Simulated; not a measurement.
# 64-atom supercell of chalcopyrite CdSiP2, part 2 of 3

unnamed code, PAW.

## (3) HSE06 single point

in.yaml reads:

```yaml
crystal:
  lattice:
    - [11.405194, -0.000063, -0.000028]
    - [-0.000063, 11.405194, -0.000028]
    - [-0.000025, -0.000025, 10.328296]
  atoms:
    - { symbol: Cd, position: [0.999999, 0.000000, 0.999999] }
    - { symbol: Cd, position: [0.999999, 0.500000, 0.999999] }
    - { symbol: Cd, position: [0.499999, 0.000000, 0.999999] }
    - { symbol: Cd, position: [0.499999, 0.500000, 0.999999] }
    - { symbol: Cd, position: [0.000000, 0.249999, 0.249999] }
    - { symbol: Cd, position: [0.000000, 0.749999, 0.249999] }
    - { symbol: Cd, position: [0.500000, 0.249999, 0.249999] }
    - { symbol: Cd, position: [0.500000, 0.749999, 0.249999] }
    - { symbol: Cd, position: [0.250000, 0.999999, 0.749999] }
    - { symbol: Cd, position: [0.250000, 0.499999, 0.749999] }
    - { symbol: Cd, position: [0.750000, 0.999999, 0.749999] }
    - { symbol: Cd, position: [0.750000, 0.499999, 0.749999] }
    - { symbol: Cd, position: [0.249999, 0.250000, 0.499999] }
    - { symbol: Cd, position: [0.249999, 0.750000, 0.499999] }
    - { symbol: Cd, position: [0.749999, 0.250000, 0.499999] }
    - { symbol: Cd, position: [0.749999, 0.750000, 0.499999] }
    - { symbol: Si, position: [0.000000, 0.000000, 0.500000] }
    - { symbol: Si, position: [0.000000, 0.500000, 0.500000] }
    - { symbol: Si, position: [0.500000, 0.000000, 0.500000] }
    - { symbol: Si, position: [0.500000, 0.500000, 0.500000] }
    - { symbol: Si, position: [0.250000, 0.000000, 0.250000] }
    - { symbol: Si, position: [0.250000, 0.500000, 0.250000] }
    - { symbol: Si, position: [0.750000, 0.000000, 0.250000] }
    - { symbol: Si, position: [0.750000, 0.500000, 0.250000] }
    - { symbol: Si, position: [0.250000, 0.250000, 0.000000] }
    - { symbol: Si, position: [0.250000, 0.750000, 0.000000] }
    - { symbol: Si, position: [0.750000, 0.250000, 0.000000] }
    - { symbol: Si, position: [0.750000, 0.750000, 0.000000] }
    - { symbol: Si, position: [0.000000, 0.250000, 0.750000] }
    - { symbol: Si, position: [0.000000, 0.750000, 0.750000] }
    - { symbol: Si, position: [0.500000, 0.250000, 0.750000] }
    - { symbol: Si, position: [0.500000, 0.750000, 0.750000] }
    - { symbol: P, position: [0.148142, 0.125000, 0.125000] }
    - { symbol: P, position: [0.148142, 0.625000, 0.125000] }
    - { symbol: P, position: [0.648142, 0.125000, 0.125000] }
    - { symbol: P, position: [0.648142, 0.625000, 0.125000] }
    - { symbol: P, position: [0.101858, 0.125000, 0.625001] }
    - { symbol: P, position: [0.101858, 0.625000, 0.625001] }
    - { symbol: P, position: [0.601858, 0.125000, 0.625001] }
    - { symbol: P, position: [0.601858, 0.625000, 0.625001] }
    - { symbol: P, position: [0.351858, 0.375000, 0.125001] }
    - { symbol: P, position: [0.351858, 0.875000, 0.125001] }
    - { symbol: P, position: [0.851858, 0.375000, 0.125001] }
    - { symbol: P, position: [0.851858, 0.875000, 0.125001] }
    - { symbol: P, position: [0.375000, 0.101858, 0.375001] }
    - { symbol: P, position: [0.375000, 0.601858, 0.375001] }
    - { symbol: P, position: [0.875000, 0.101858, 0.375001] }
    - { symbol: P, position: [0.875000, 0.601858, 0.375001] }
    - { symbol: P, position: [0.125000, 0.398142, 0.375000] }
    - { symbol: P, position: [0.125000, 0.898142, 0.375000] }
    - { symbol: P, position: [0.625000, 0.398142, 0.375000] }
    - { symbol: P, position: [0.625000, 0.898142, 0.375000] }
    - { symbol: P, position: [0.125000, 0.351858, 0.875001] }
    - { symbol: P, position: [0.125000, 0.851858, 0.875001] }
    - { symbol: P, position: [0.625000, 0.351858, 0.875001] }
    - { symbol: P, position: [0.625000, 0.851858, 0.875001] }
    - { symbol: P, position: [0.398142, 0.375000, 0.625000] }
    - { symbol: P, position: [0.398142, 0.875000, 0.625000] }
    - { symbol: P, position: [0.898142, 0.375000, 0.625000] }
    - { symbol: P, position: [0.898142, 0.875000, 0.625000] }
    - { symbol: P, position: [0.375000, 0.148142, 0.875000] }
    - { symbol: P, position: [0.375000, 0.648142, 0.875000] }
    - { symbol: P, position: [0.875000, 0.148142, 0.875000] }
    - { symbol: P, position: [0.875000, 0.648142, 0.875000] }
kpoints:
  mp_grid: { grid: [1, 1, 1] }
hamiltonian:
  xc: hse06
scf:
  occupations: { method: fermi_dirac, width: 0.01 }
output:
  forces: true
  eigenvalues: true
  populations: true
  eigenstates: { kpoints: [[0, 0, 0]], e_range: [-6.0, 6.0], localisation: true }
```

The program printed:

```text
Pseudopotentials: kind: paw
Functional definition: HSE06
  parameter a = 0.25
  parameter omega = 0.11/bohr
  exchange = pbe_x - a*pbe_x_sr(omega) + a*exact_x_sr(omega)
  correlation = pbe_c
Crystal: 64 atoms, lattice volume = 1343.489 Å³
Basis set: ecut = 420 eV, 26179 PW (Γ), exchange–correlation on 160×160×144 points (8 copies of the dense FFT grid, shifted against one another)
Bands: 336, of which v1, the nominal top of the filled ones, is band 272 counted from 1 (271 counted from 0)
Symmetry: 16 space group operations
k-points: 1
Non-local potential: Cd, projectors of the file, l = 0: 3, l = 1: 2, l = 2: 2, l = 3: 1
Non-local potential: Si, projectors of the file, l = 0: 2, l = 1: 2, l = 2: 2
Non-local potential: P, projectors of the file, l = 0: 2, l = 1: 2, l = 2: 2
PAW form: soft (Blöchl's): semilocal exchange-correlation on the pseudo side does not see the compensation charge
PAW frozen core: Cd, regenerated for the run's functional, and the local potential with it (the file was generated under x = pbe(κ = 0.804, μ = 0.2195149727645171), c = pbe(β = 0.06672455060314922))
PAW frozen core: Si, regenerated for the run's functional, and the local potential with it (the file was generated under x = pbe(κ = 0.804, μ = 0.2195149727645171), c = pbe(β = 0.06672455060314922))
PAW frozen core: P, regenerated for the run's functional, and the local potential with it (the file was generated under x = pbe(κ = 0.804, μ = 0.2195149727645171), c = pbe(β = 0.06672455060314922))
PAW one-centre angular grid: Cd, 590 points (default); XC on 64 Gauss nodes
PAW one-centre angular grid: Si, 110 points (default); XC on 64 Gauss nodes
PAW one-centre angular grid: P, 110 points (default); XC on 64 Gauss nodes
Initial density: superposition of atomic densities (neutral atoms: chi_scale 0, normalization atom), corrected by the library's trained network
Initial wavefunctions: pseudopotential atomic-orbital guess
Functional: x = pbe(κ = 0.804, μ = 0.2195149727645171), c = pbe(β = 0.06672455060314922), warm-up for x = pbe(κ = 0.804, μ = 0.2195149727645171) + 0.25 (exact − pbe) at short range (hse, ω = 0.20786987370883472 Å⁻¹), c = pbe(β = 0.06672455060314922); HSE06 as pw.x's `hse` composes it (authors' and Libxc's form: `xc: wpbeh`)
SCF iter   1: F=—  HF=-166436.591329 eV  |F-HF|=—  |Δ(HF+E_count)|=         —  Δρ=1.74e-3  dr2=5.82e-2  ethr=1.77e-3  ⟨swp⟩=20.0  Hψ=1589  notcnv=2
preconditioner: auto → none  [insulator: Δε(μ)=1.249 eV  Ē_g=9.685 eV  σ=0.010 eV  W_gap=1.00  n_scr=290 (ndim 8)  ℏωp=20.7 eV  f_vac=0.000  D(μ)=0.00/eV (n_scr^D=0)]
SCF iter   2: F=—  HF=-166436.587575 eV  |F-HF|=—  |Δ(HF+E_count)|=   3.75e-3  Δρ=6.57e-4  dr2=6.36e-3  ethr=1.07e-5  ⟨swp⟩=14.0  Hψ=1231  notcnv=0  defer=5
SCF iter   3: F=—  HF=-166436.587836 eV  |F-HF|=—  |Δ(HF+E_count)|=   2.62e-4  Δρ=3.20e-4  dr2=8.81e-4  ethr=1.17e-6  ⟨swp⟩=6.0  Hψ=928  notcnv=0  defer=5
SCF iter   4: F=—  HF=-166436.588358 eV  |F-HF|=—  |Δ(HF+E_count)|=   5.22e-4  Δρ=1.46e-4  dr2=2.33e-4  ethr=1.62e-7  ⟨swp⟩=5.0  Hψ=640  notcnv=0  defer=5
iter 5 solved again at ethr=2.43e-9 eV; its pass at ethr=4.27e-8 eV (dr2=1.32e-5 eV) is discarded
SCF iter   5: F=-166436.588463 eV  HF=-166436.588457 eV  |F-HF|=6.08e-6  |Δ(HF+E_count)|=   9.85e-5  Δρ=3.48e-5  dr2=1.28e-5  ethr=2.43e-9  ⟨swp⟩=5.0  Hψ=1460  notcnv=0  defer=5
SCF 1 stopped early in 5 iterations: F = -166436.588463 eV  dr2 = 1.28e-5
Initial density: handed on by an earlier stage of this run
Initial wavefunctions: those handed on with the density
Functional: x = pbe(κ = 0.804, μ = 0.2195149727645171) + 0.25 (exact − pbe) at short range (hse, ω = 0.20786987370883472 Å⁻¹), c = pbe(β = 0.06672455060314922); HSE06 as pw.x's `hse` composes it (authors' and Libxc's form: `xc: wpbeh`)
Exchange kernel: α = 0.2500, screened, ω = 0.2079 Å⁻¹, Wigner–Seitz truncation, v(0) = 947.9692 eV·Å³, q-mesh 1×1×1, nearest image of the exchange supercell L = 10.33 Å, pair-density grid 64×64×60, without the augmentation charges, whose exchange is taken in its separable form (sized by the pseudopotential files, 80×80×72 at the most), smooth part of the exact exchange by density-matrix convolutio [...]
Frozen-core exchange: fock
SCF iter   1: F=—  HF=-166521.335665 eV  |F-HF|=—  |Δ(HF+E_count)|=         —  Δρ=5.56e-3  dr2=4.50e-1  ethr=2.35e-8  ⟨swp⟩=19.0  Hψ=2275  notcnv=0
preconditioner: auto → none  [insulator: Δε(μ)=1.874 eV  Ē_g=11.440 eV  σ=0.010 eV  W_gap=1.00  n_scr=290 (ndim 8)  ℏωp=20.7 eV  f_vac=0.000  D(μ)=0.00/eV (n_scr^D=0)]
SCF iter   2: F=—  HF=-166521.214579 eV  |F-HF|=—  |Δ(HF+E_count)|=   1.21e-1  Δρ=2.29e-3  dr2=7.03e-2  ethr=2.35e-8  ⟨swp⟩=6.0  Hψ=1688  notcnv=0
SCF iter   3: F=—  HF=-166521.357568 eV  |F-HF|=—  |Δ(HF+E_count)|=   1.43e-1  Δρ=1.61e-3  dr2=2.13e-2  ethr=2.35e-8  ⟨swp⟩=7.0  Hψ=1592  notcnv=0
SCF iter   4: F=—  HF=-166521.352330 eV  |F-HF|=—  |Δ(HF+E_count)|=   5.24e-3  Δρ=6.46e-4  dr2=3.77e-3  ethr=2.35e-8  ⟨swp⟩=4.0  Hψ=1088  notcnv=0
SCF iter   5: F=—  HF=-166521.351590 eV  |F-HF|=—  |Δ(HF+E_count)|=   7.40e-4  Δρ=7.90e-5  dr2=5.66e-4  ethr=2.35e-8  ⟨swp⟩=4.0  Hψ=1002  notcnv=0
SCF iter   6: F=—  HF=-166521.357002 eV  |F-HF|=—  |Δ(HF+E_count)|=   5.41e-3  Δρ=2.05e-4  dr2=6.75e-4  ethr=9.71e-9  ⟨swp⟩=6.0  Hψ=1313  notcnv=0
SCF iter   7: F=-166521.356769 eV  HF=-166521.356776 eV  |F-HF|=6.44e-6  |Δ(HF+E_count)|=   2.27e-4  Δρ=2.38e-5  dr2=1.55e-5  ethr=9.71e-9  ⟨swp⟩=4.0  Hψ=1058  notcnv=0
SCF 2 stopped early in 7 iterations: F = -166521.356769 eV  dr2 = 1.55e-5
  Residual-converged pass: ⟨swp⟩=4.0  Hψ=824  notcnv=0  max |occ|·‖R‖ = 6.3e-6 eV (tolerance 6.7e-6 eV)  dr2=1.55e-5  dr2_onsite=7.85e-7  max |Δocc| = 0.0e0
[... from here the SCF cycle lines were not kept, up to the last twenty ...]
hybrid outer 1: dexx = +1.895e-1 eV, tail = 2.69e-4 eV
SCF iter   1: F=—  HF=-166521.356180 eV  |F-HF|=—  |Δ(HF+E_count)|=         —  Δρ=4.24e-5  dr2=1.76e-5  ethr=2.47e-7  ⟨swp⟩=13.0  Hψ=906  notcnv=0
preconditioner: auto → none  [insulator: Δε(μ)=1.902 eV  Ē_g=11.367 eV  σ=0.010 eV  W_gap=1.00  n_scr=290 (ndim 8)  ℏωp=20.7 eV  f_vac=0.000  D(μ)=0.00/eV (n_scr^D=0)]
SCF iter   2: F=—  HF=-166521.356174 eV  |F-HF|=—  |Δ(HF+E_count)|=   5.43e-6  Δρ=8.22e-6  dr2=9.54e-7  ethr=2.70e-9  ⟨swp⟩=4.0  Hψ=892  notcnv=0
SCF iter   3: F=—  HF=-166521.356177 eV  |F-HF|=—  |Δ(HF+E_count)|=   2.88e-6  Δρ=4.67e-6  dr2=3.70e-7  ethr=1.03e-10  ⟨swp⟩=11.0  Hψ=1103  notcnv=0  defer=1
SCF iter   4: F=-166521.356177 eV  HF=-166521.356177 eV  |F-HF|=2.27e-9  |Δ(HF+E_count)|=   1.37e-7  Δρ=9.04e-7  dr2=1.06e-8  ethr=6.39e-11  ⟨swp⟩=3.0  Hψ=709  notcnv=0
SCF 3 converged in 4 iterations: F = -166521.356177 eV  dr2 = 1.06e-8
  Residual-converged pass: ⟨swp⟩=3.0  Hψ=767  notcnv=0  max |occ|·‖R‖ = 2.4e-6 eV (tolerance 2.5e-6 eV)  dr2=1.08e-8  dr2_onsite=2.05e-9  max |Δocc| = 0.0e0
hybrid outer 2: dexx = +4.288e-6 eV, tail = 9.21e-8 eV, Δε = 2.46e-3 eV (about 5.79e-5 eV left of the loop's levels), ΔF = 2.95e-3 eV/Å (tail 3.30e-4)
NSCF: frozen V_eff on 1 k-points
hybrid SCF converged: 2 outer / 11 inner (+5 warm-up), last move |dexx| = 4.29e-6 eV, tail = 9.21e-8 eV
Stability not checked: this state was not tested for a lower state beside it, because the functional holds exact exchange (a hybrid, or Hartree-Fock), whose exchange loop this test does not read (fock_operator; see scf.lower_state_search)
Free energy (F): -166521.356178 eV
Harris-Foulkes:  -166521.356178 eV  (|F-HF|=2.27e-9)
Internal energy: -166521.356178 eV  (E = F + TS)
E sigma→0 (E₀):  -166521.356178 eV
Fermi energy:    8.243495 eV
--- Per-component energies (eV) ---
  E_band       = -8821.306582
  E_kinetic    = 11021.008287
  E_local      = -71132.676832  (includes V_loc(G=0)·N_el)
  E_nonlocal   = 1999.460087
  E_hartree    = 32829.849767
  E_xc         = -4596.078667
  E_vxc        = -5017.447589  (∫ρ·V_xc dr)
  E_exx        = -1763.347915  (= α·E_x^exact, valence–valence)
  E_paw        = -91175.026427  (= ΣΔE_a)
  E_vpaw       = -7824.666965  (= ΣTr[D̂ρ^β])
  E_aug_tail   = 0.000419  (compensation charges beyond the density's cutoff)
  E_ewald      = -43691.546051
  E_core_change = -12.998814  (= ΣΔE_core)
  E_smearing   = -0.000000  (= −TS)
  E_closure    = -0.000032  (closes the sum)
  Σ components = -166521.356178   (vs F -166521.356178, Δ=0.00e0)
--- Forces (eV/Å), atoms counted from 1 ---
  atom   1  Cd     0.00000872    -0.00003272     0.00001698
  atom   2  Cd     0.00000872    -0.00003272     0.00001698
  atom   3  Cd     0.00000872    -0.00003272     0.00001698
  atom   4  Cd     0.00000872    -0.00003272     0.00001698
  atom   5  Cd    -0.00003272     0.00000872     0.00001698
  atom   6  Cd    -0.00003272     0.00000872     0.00001698
  atom   7  Cd    -0.00003272     0.00000872     0.00001698
  atom   8  Cd    -0.00003272     0.00000872     0.00001698
  atom   9  Cd    -0.00003272     0.00000872     0.00001698
  atom  10  Cd    -0.00003272     0.00000872     0.00001698
  atom  11  Cd    -0.00003272     0.00000872     0.00001698
  atom  12  Cd    -0.00003272     0.00000872     0.00001698
  atom  13  Cd     0.00000872    -0.00003272     0.00001698
  atom  14  Cd     0.00000872    -0.00003272     0.00001698
  atom  15  Cd     0.00000872    -0.00003272     0.00001698
  atom  16  Cd     0.00000872    -0.00003272     0.00001698
  atom  17  Si     0.00000547    -0.00006492    -0.00006006
  atom  18  Si     0.00000547    -0.00006492    -0.00006006
  atom  19  Si     0.00000547    -0.00006492    -0.00006006
  atom  20  Si     0.00000547    -0.00006492    -0.00006006
  atom  21  Si    -0.00006492     0.00000547    -0.00006006
  atom  22  Si    -0.00006492     0.00000547    -0.00006006
  atom  23  Si    -0.00006492     0.00000547    -0.00006006
  atom  24  Si    -0.00006492     0.00000547    -0.00006006
  atom  25  Si     0.00000547    -0.00006492    -0.00006006
  atom  26  Si     0.00000547    -0.00006492    -0.00006006
  atom  27  Si     0.00000547    -0.00006492    -0.00006006
  atom  28  Si     0.00000547    -0.00006492    -0.00006006
  atom  29  Si    -0.00006492     0.00000547    -0.00006006
  atom  30  Si    -0.00006492     0.00000547    -0.00006006
  atom  31  Si    -0.00006492     0.00000547    -0.00006006
  atom  32  Si    -0.00006492     0.00000547    -0.00006006
  atom  33  P      0.14936069    -0.00006426     0.00003790
  atom  34  P      0.14936069    -0.00006426     0.00003790
  atom  35  P      0.14936069    -0.00006426     0.00003790
  atom  36  P      0.14936069    -0.00006426     0.00003790
  atom  37  P     -0.14925907     0.00004244     0.00000520
  atom  38  P     -0.14925907     0.00004244     0.00000520
  atom  39  P     -0.14925907     0.00004244     0.00000520
  atom  40  P     -0.14925907     0.00004244     0.00000520
  atom  41  P     -0.14925907     0.00004244     0.00000520
  atom  42  P     -0.14925907     0.00004244     0.00000520
  atom  43  P     -0.14925907     0.00004244     0.00000520
  atom  44  P     -0.14925907     0.00004244     0.00000520
  atom  45  P      0.00004244    -0.14925907     0.00000520
  atom  46  P      0.00004244    -0.14925907     0.00000520
  atom  47  P      0.00004244    -0.14925907     0.00000520
  atom  48  P      0.00004244    -0.14925907     0.00000520
  atom  49  P     -0.00006426     0.14936069     0.00003790
  atom  50  P     -0.00006426     0.14936069     0.00003790
  atom  51  P     -0.00006426     0.14936069     0.00003790
  atom  52  P     -0.00006426     0.14936069     0.00003790
  atom  53  P      0.00004244    -0.14925907     0.00000520
  atom  54  P      0.00004244    -0.14925907     0.00000520
  atom  55  P      0.00004244    -0.14925907     0.00000520
  atom  56  P      0.00004244    -0.14925907     0.00000520
  atom  57  P      0.14936069    -0.00006426     0.00003790
  atom  58  P      0.14936069    -0.00006426     0.00003790
  atom  59  P      0.14936069    -0.00006426     0.00003790
  atom  60  P      0.14936069    -0.00006426     0.00003790
  atom  61  P     -0.00006426     0.14936069     0.00003790
  atom  62  P     -0.00006426     0.14936069     0.00003790
  atom  63  P     -0.00006426     0.14936069     0.00003790
  atom  64  P     -0.00006426     0.14936069     0.00003790
  max |Σ_I F_I| component: 2.91e-5 eV/Å
--- Band table (eV) ---
  k-point 0: bands = ["-99.9377", "-99.9377", "-99.9377", "-99.9377", "-99.9377", "-99.9377", "-99.9377", "-99.9377", "-99.9377", "-99.9377", "-99.9377", "-99.9377", "-99.9377", "-99.9377", "-99.9377", "-99.9377", "-59.6834", "-59.6833", "-59.6833", "-59.6833", "-59.6833", "-59.6832", "-59.6832", "-59.6832", "-59.6832", "-59.6832", "-59.6832", "-59.6830", "-59.6830", "-59.6830", "-59.6830", "-59.6829", "-59.6361", "-59.6361", "-59.6360", "-59.6360", "-59.6360", "-59.6360", "-59.6360", "-59.6360", "-59.6359", "-59.6359", "-59.6359", "-59.6359", "-59.6359", "-59.6359", "-59.6359", "-59.6359", "-59.6359", "-59.6359", "-59.6359", "-59.6359", "-59.6358", "-59.6358", "-59.6358", "-59.6358", "-59.6357", "-59.6357", "-59.6357", "-59.6357", "-59.6357", "-59.6357", "-59.6356", "-59.6356", "-6.8106", "-6.1822", "-6.1822", "-6.1822", "-6.1822", "-5.8048", "-5.8048", "-5.6413", "-5.6413", "-5.6413", "-5.6412", "-5.0951", "-5.0951", "-5.0951", "-5.0951", "-4.3301", "-4.3301", "-4.3301", "-4.3301", "-4.2071", "-4.2071", "-4.2071", "-4.2071", "-4.0842", "-4.0842", "-4.0842", "-4.0842", "-4.0694", "-4.0694", "-4.0651", "-4.0650", "-4.0474", "-2.4829", "-2.3715", "-2.3715", "-2.3715", "-2.3715", "-2.3154", "-2.3154", "-2.3040", "-2.3040", "-2.3040", "-2.3040", "-2.2292", "-2.2121", "-2.2121", "-2.2121", "-2.2121", "-2.2014", "-2.2014", "-2.2014", "-2.2014", "-2.1693", "-2.1693", "-2.1693", "-2.1693", "-2.1685", "-2.1685", "-2.1115", "-2.1115", "-2.1115", "-2.1115", "-2.0818", "-2.0818", "-2.0818", "-2.0818", "-2.0807", "-2.0807", "-2.0807", "-2.0807", "-2.0796", "-2.0761", "-2.0761", "-2.0515", "-2.0515", "-2.0473", "-2.0473", "-2.0473", "-2.0473", "-2.0266", "-2.0266", "-2.0266", "-2.0266", "-1.9722", "-1.9540", "-1.9540", "-1.9503", "-1.9503", "-1.9503", "-1.9503", "-1.9367", "-1.9055", "-1.9055", "-1.9055", "-1.9055", "-1.8712", "-1.8712", "-1.8712", "-1.8712", "-1.8610", "-1.8610", "-1.8610", "-1.8610", "-1.8372", "-1.8372", "-1.8001", "-1.5819", "-1.5819", "-1.5442", "-1.5184", "-1.5184", "-1.5184", "-1.5184", "-0.4933", "-0.4933", "-0.4933", "-0.4933", "-0.0613", "-0.0613", "-0.0613", "-0.0613", "0.0891", "0.0891", "1.0199", "1.3147", "1.3147", "1.3147", "1.3147", "2.2182", "2.2182", "2.2182", "2.2182", "2.4923", "2.4923", "2.6447", "2.6447", "2.6447", "2.6447", "2.8651", "2.8651", "2.8651", "2.8651", "2.9495", "3.2544", "3.2683", "3.2683", "3.3994", "3.3994", "3.5304", "3.5304", "3.5304", "3.5304", "3.5355", "3.5355", "3.5356", "3.5356", "3.6753", "3.6753", "3.6753", "3.6753", "3.9384", "3.9384", "3.9384", "3.9384", "3.9672", "4.0469", "4.0469", "4.0469", "4.0469", "5.0820", "5.0821", "5.1575", "5.1575", "5.1575", "5.1575", "5.1761", "5.1761", "5.2785", "5.2785", "5.2785", "5.2785", "5.2828", "5.2828", "5.5431", "5.5431", "5.5431", "5.5431", "6.2387", "6.2387", "6.2388", "6.2388", "6.4140", "6.4140", "6.4703", "6.4703", "6.4703", "6.4703", "6.7701", "6.7701", "6.7701", "6.7702", "6.9548", "6.9549", "6.9736", "6.9736", "6.9736", "6.9736", "7.2923", "9.1946", "9.9180", "9.9401", "9.9401", "10.0027", "10.0028", "10.0028", "10.0028", "10.0112", "10.0112", "10.1444", "10.1444", "10.1444", "10.1444", "10.2545", "11.0616", "11.0616", "11.0617", "11.0617", "11.1184", "11.1184", "11.1184", "11.1184", "11.2084", "11.2084", "11.3570", "11.3570", "11.3570", "11.3570", "11.5533", "11.5534", "11.6566", "11.6566", "11.6566", "11.6566", "11.8241", "11.8957", "11.8957", "11.8957", "11.8957", "12.0339", "12.0339", "12.1450", "12.1450", "12.1450", "12.1450", "12.5504", "12.5504", "12.5504", "12.5504", "12.8422", "13.1220", "13.1220", "13.1220", "13.1220", "13.2298", "13.2298", "13.2298", "13.2298", "13.2761", "13.2761", "13.3803", "13.3803", "13.3803"]
--- Löwdin populations: 64 sites ---
  site symbol       q [e]
     0     Cd     18.7215
     1     Cd     18.7215
     2     Cd     18.7215
     3     Cd     18.7215
     4     Cd     18.7215
     5     Cd     18.7215
     6     Cd     18.7215
     7     Cd     18.7215
     8     Cd     18.7215
     9     Cd     18.7215
    10     Cd     18.7215
    11     Cd     18.7215
    12     Cd     18.7215
    13     Cd     18.7215
    14     Cd     18.7215
    15     Cd     18.7215
    16     Si      3.5631
    17     Si      3.5631
    18     Si      3.5631
    19     Si      3.5631
    20     Si      3.5631
    21     Si      3.5631
    22     Si      3.5631
    23     Si      3.5631
    24     Si      3.5631
    25     Si      3.5631
    26     Si      3.5631
    27     Si      3.5631
    28     Si      3.5631
    29     Si      3.5631
    30     Si      3.5631
    31     Si      3.5631
    32      P      5.6734
    33      P      5.6734
    34      P      5.6734
    35      P      5.6734
    36      P      5.6734
    37      P      5.6734
    38      P      5.6734
    39      P      5.6734
    40      P      5.6734
    41      P      5.6734
    42      P      5.6734
    43      P      5.6734
    44      P      5.6734
    45      P      5.6734
    46      P      5.6734
    47      P      5.6734
    48      P      5.6734
    49      P      5.6734
    50      P      5.6734
    51      P      5.6734
    52      P      5.6734
    53      P      5.6734
    54      P      5.6734
    55      P      5.6734
    56      P      5.6734
    57      P      5.6734
    58      P      5.6734
    59      P      5.6734
    60      P      5.6734
    61      P      5.6734
    62      P      5.6734
    63      P      5.6734
  spilling = 0.010838 (of n_electrons = 544.000000)
```

Wall time 35 s (1 × data-centre GPU with 8 threads, shared host); peak host memory 4.6 GiB.

Top filled level 7.292 eV, lowest empty level 9.195 eV: 1.90 eV apart at the Γ point alone.

The states next to the gap (eigenstates.tsv), from the top filled level:

```csv
level (eV),spin,filling,atoms sharing it,main element,its share,largest atom
-0.34,both,2.00,53.0,P,0.73,–
-0.34,both,2.00,53.0,P,0.73,–
-0.32,both,2.00,30.9,P,0.74,–
-0.32,both,2.00,32.6,P,0.74,–
-0.32,both,2.00,38.9,P,0.74,–
-0.32,both,2.00,39.6,P,0.74,–
0.00,both,2.00,49.8,P,0.76,–
1.90,both,0.00,60.3,P,0.38,–
```

The largest force by HSE06 is 0.15 eV/Å, on P34: the geometry is not this level's minimum.

(Continued in part 3 of 3.)
